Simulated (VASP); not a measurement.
## VASP 6.6.1 run: GeSe

INCAR

```
ENCUT = 520
IBRION = -1
NBANDS = 17
LWAVE = .FALSE.
NSW = 0
SIGMA = 0.01
ISIF = 2
NELM = 62
EDIFF = 1E-7
LREAL = .FALSE.
LASPH = .TRUE.
GGA = PE
LCHARG = .FALSE.
PREC = Accurate
ISMEAR = 1
```

KPOINTS

```
KPOINTS created by Atomic Simulation Environment
0
Gamma
8 8 8
0 0 0
```

POSCAR

```
Ge Se
 1.0000000000000000
     0.0000000000000000    2.9233261879999999    2.9233261879999999
     2.9233261879999999    0.0000000000000000    2.9233261879999999
     2.9233261879999999    2.9233261879999999    0.0000000000000000
 Ge  Se
   1   1
Cartesian
  0.0000000000000000  0.0000000000000000  0.0000000000000000
  2.9233261879999999  2.9233261879999999  2.9233261879999999
```

The recommended PBE PAW datasets give the neutral cell 20 valence electrons.

Command

```
mpirun -np 1 vasp_std
```

OSZICAR

```
N       E                     dE             d eps       ncg     rms          rms(c)
DAV:   1     0.114424803784E+03    0.11442E+03   -0.10121E+04  1102   0.229E+03
DAV:   2     0.603183361206E+01   -0.10839E+03   -0.10384E+03  1066   0.435E+02
DAV:   3    -0.812663155510E+01   -0.14158E+02   -0.14054E+02  1089   0.101E+02
DAV:   4    -0.852876091682E+01   -0.40213E+00   -0.40190E+00  1261   0.168E+01
DAV:   5    -0.853413677279E+01   -0.53759E-02   -0.53800E-02  1151   0.234E+00    0.261E+00
DAV:   6    -0.837521800175E+01    0.15892E+00   -0.45887E-01  1391   0.396E+00    0.147E+00
DAV:   7    -0.837751940286E+01   -0.23014E-02   -0.60187E-02  1106   0.118E+00    0.816E-01
DAV:   8    -0.838007145531E+01   -0.25521E-02   -0.94530E-03  1271   0.106E+00    0.166E-01
DAV:   9    -0.837970438492E+01    0.36707E-03   -0.16891E-03  1400   0.416E-01    0.528E-02
DAV:  10    -0.837977686466E+01   -0.72480E-04   -0.16664E-04  1183   0.103E-01    0.195E-02
DAV:  11    -0.837977612579E+01    0.73887E-06   -0.18107E-05  1323   0.603E-02    0.331E-03
DAV:  12    -0.837977635662E+01   -0.23083E-06   -0.17945E-06  1339   0.175E-02    0.855E-04
DAV:  13    -0.837978079426E+01   -0.44376E-05   -0.15409E-07  1022   0.440E-03    0.491E-04
DAV:  14    -0.837978076927E+01    0.24989E-07   -0.17800E-08   676   0.986E-04
   1 F= -.83797808E+01 E0= -.83797808E+01  d E =0.110490E-21
```

From OUTCAR

```
k-points           NKPTS =     29   k-points in BZ     NKDIM =     29   number of bands    NBANDS=     17

   NELECT =      20.0000    total number of electrons

   dimension x,y,z NGX =    32 NGY =   32 NGZ =   32
   dimension x,y,z NGXF=    64 NGYF=   64 NGZF=   64

  energy-cutoff  :      520.00
  volume of cell :       49.96
      direct lattice vectors                 reciprocal lattice vectors
     0.000000000  2.923326188  2.923326188    -0.171038046  0.171038046  0.171038046
     2.923326188  0.000000000  2.923326188     0.171038046 -0.171038046  0.171038046
     2.923326188  2.923326188  0.000000000     0.171038046  0.171038046 -0.171038046

 k-points in reciprocal lattice and weights: KPOINTS created by Atomic Simulation Env
   0.00000000  0.00000000  0.00000000       0.002
   0.12500000  0.00000000  0.00000000       0.016
   0.25000000  0.00000000  0.00000000       0.016
   0.37500000  0.00000000  0.00000000       0.016
   0.50000000  0.00000000  0.00000000       0.008
   0.12500000  0.12500000  0.00000000       0.012
   0.25000000  0.12500000  0.00000000       0.047
   0.37500000  0.12500000  0.00000000       0.047
   ...

 E-fermi :   3.9045

 k-point     1 :       0.0000    0.0000    0.0000
  band No.  band energies     occupation
      1     -21.1953      2.00000
      2     -21.1953      2.00000
      3     -21.1952      2.00000
      4     -21.1952      2.00000
      5     -21.1952      2.00000
      6     -10.0101      2.00000
      7      -1.9808      2.00000
      8       2.0016      2.00000
      9       2.0016      2.00000
     10       2.0016      2.00000
     11       7.6825      0.00000
     12       7.6825      0.00000
     13       7.6825      0.00000
     14      10.2046      0.00000
     15      10.2046      0.00000
     16      10.2046      0.00000
     17      12.3266      0.00000

 k-point     2 :       0.1250    0.0000    0.0000
  band No.  band energies     occupation
      1     -21.1955      2.00000
      2     -21.1955      2.00000
      3     -21.1951      2.00000
      4     -21.1948      2.00000
      5     -21.1948      2.00000
      6      -9.8832      2.00000
      7      -2.4606      2.00000
      8       2.0161      2.00000
      9       2.0161      2.00000
     10       2.2856      2.00000
     11       7.0099      0.00000
     12       7.0526      0.00000
     13       7.0526      0.00000
     14      10.1750      0.00000
     15      10.5744      0.00000
     16      10.5744      0.00000
     17      13.3047      0.00000

 k-point     3 :       0.2500    0.0000    0.0000
  band No.  band energies     occupation
      1     -21.1961      2.00000
      2     -21.1961      2.00000
      3     -21.1948      2.00000
      4     -21.1937      2.00000
      5     -21.1937      2.00000
      6      -9.5338      2.00000
      7      -3.4864      2.00000
      8       2.0759      2.00000
      9       2.0759      2.00000
     10       2.8125      2.00000
     11       5.8243      0.00000
     12       5.9641      0.00000
     13       5.9641      0.00000
     14      10.5846      0.00000
     15      11.6159      0.00000
     16      11.6159      0.00000
     17      15.2972      0.00000

 ...

  Total       -1.3922977     -1.3922977     -1.3922977      0.0000000     -0.0000000      0.0000000
  in kB      -44.6458262    -44.6458262    -44.6458262      0.0000000     -0.0000000      0.0000000
  external PRESSURE =     -44.6458262 kB  Pullay stress =       0.0000000 kB

 POSITION                                       TOTAL-FORCE (eV/Angst)
 -----------------------------------------------------------------------------------
      0.00000      0.00000      0.00000        -0.000000      0.000000     -0.000000
      2.92333      2.92333      2.92333         0.000000     -0.000000      0.000000
 -----------------------------------------------------------------------------------
    total drift:                                0.000000     -0.000000     -0.000000

  FREE ENERGIE OF THE ION-ELECTRON SYSTEM (eV)
  ---------------------------------------------------
  free  energy   TOTEN  =        -8.3797807693 eV

  energy  without entropy=       -8.3797807693  energy(sigma->0) =       -8.37978077
```

It converged. Results: gap between bands v and c on the k mesh 0.22 eV; least direct gap on the k mesh 0.22 eV; pressure -4.5 GPa. Band v is the last that the valence electrons fill when counted band by band, and c is the next.

On sound settings PBE gives a gap of 0.22 eV on its mesh and a pressure of -4.5 GPa for the intended cell.

The run took about 19 s on one core of a shared host (Intel Xeon Platinum 8488C) and held 0.17 GiB at most.
